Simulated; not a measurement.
## SnH2: competing structures

These are results of an electronic-structure code, DFT PBE, scalar-relativistic, plane waves, PAW, not measurements. Settings: cutoff 420 eV, Γ-centred meshes spaced at most about 0.3 Å⁻¹, and about 0.25 Å⁻¹ or finer for metals (2π included), Gaussian smearing. No spin polarisation.

The zero of energy is the elements' standard structures at the same level (H₂ as a molecule); no fitted shifts are applied. The references include grey tin.

Temperature and zero-point effects are left out. Only the structures computed here compete, so a lower one can exist. For metals, differences of a few meV/atom aren't resolved. No dispersion correction is applied, so the spacing and binding between layers, chains or molecules are poorly described (P1, P6/mmm at 24.1 Å³/atom, P6/mmm at 28.4 Å³/atom, Cmmm, P6_3/mmc), and this can change margins and order among such cells. With hydrogen, zero-point motion can shift formation energies by some tens of meV/atom.

Invented guesses were relaxed alike, and ends that match in structure were merged. ΔE counts from the first row. Coordination counts H atoms around Sn (those within 1.25 times the shortest such distance or 1.15 times the sum of covalent radii; a plus sign parts nearer from farther groups; the shortest distance is added where it is long for a bond; a slash parts the counts of unlike sites). The ends were matched against large subsets of the Crystallography Open Database and the Materials Project, so a missing match doesn't prove that a structure is unreported.

```tsv
#	reached from	type and space group	atoms	Å³/atom	coordination	ΔE (meV/atom)	gap on mesh (eV)	in databases
1	random cell	I4_1/amd (No. 141)	6	14.2	Sn 10 from 2.8 Å	0	0.04	no match
2	a relaxed cell, shaken at random and relaxed again	P1 (No. 1)	6	25.0	Sn 2+11 from 4.1 Å	46	0.00	no match
3	random cell	P6/mmm (No. 191)	3	24.1	Sn 2+2 from 3.8 Å	54	0.00	no match
4	random cell	P6/mmm (No. 191)	6	28.4	Sn 2+8 from 3.9 Å	70	0.00	no match
5	ordered vacancies on the anion sites of rhenium trioxide	P4/mmm (No. 123)	6	18.8	Sn 2/6	309	0.00	no match
6	YCd2 type (P-3m1)	P-3m1 (No. 164)	3	12.4	Sn 6	352	0.00	no match
7	perovskite family, tilts a0a0a0, rock order on A	Fm-3m (No. 225)	9	15.4	Sn 6/12 from 2.9 Å	385	0.00	no match
8	random cell with space group Pma2	Cmmm (No. 65)	3	18.9	Sn 4	386	0.00	no match
9	cadmium chloride type (R-3m), changed on relaxing	fluorite, Fm-3m (No. 225)	3	13.0	Sn 8	394	0.00	no match
10	MgGa2 type (P6_3/mmc)	P6_3/mmc (No. 194)	6	14.1	Sn 6	427	0.00	no match
```

The lowest: Space group I4_1/amd (No. 141), tetragonal, a = 4.976 Å, c = 6.892 Å. Around Sn lie 4 H at 2.83 Å, 4 Sn at 3.03 Å, 2 H at 3.06 Å and 4 H at 3.26 Å; H has 1 H at 0.76 Å, 2 H at 2.67 Å, 2 Sn at 2.83 Å, 4 H at 3.03 Å, 1 Sn at 3.06 Å and 2 Sn at 3.26 Å. Its energy over the elements is +0.13 eV/atom. The separate elements lie lower, so it is unstable against them. An observed structure of this formula, if there is one, may be missing.

```cif
data_structure
_symmetry_space_group_name_H-M 'I4_1/amd:1'
_symmetry_Int_Tables_number 141
_cell_length_a 4.9763
_cell_length_b 4.9763
_cell_length_c 6.8916
_cell_angle_alpha 90.000
_cell_angle_beta 90.000
_cell_angle_gamma 90.000
_cell_volume 170.66
loop_
_atom_site_label
_atom_site_type_symbol
_atom_site_symmetry_multiplicity
_atom_site_Wyckoff_symbol
_atom_site_fract_x
_atom_site_fract_y
_atom_site_fract_z
_atom_site_occupancy
Sn1 Sn 4 a 0.00000 0.50000 0.25000 1
H1 H 8 e 0.00000 0.00000 0.44473 1
```

The second: Space group P1 (No. 1), triclinic, a = 3.038 Å, b = 3.222 Å, c = 17.408 Å, α = 91.2°, β = 90.6°, γ = 118.1°. Sn on its first site has 2 Sn at 3.04 Å and 4 Sn at 3.22 Å; Sn on its second site is surrounded by 2 Sn at 3.04 Å and 4 Sn at 3.22 Å; H on its first site is surrounded by 1 H at 0.75 Å; around H on its second site lies 1 H at 0.75 Å; 2 more sites not described. Counting H atoms around Sn, the first has Sn 10 from 2.8 Å and the second has Sn 2+11 from 4.1 Å. The first and the second both hold H–H pairs as short as in free H₂ molecules. Cells relaxed within their symmetry can be saddle points. Some structure types and database cells were kept out of the candidates from the start, so a known form may be missing.
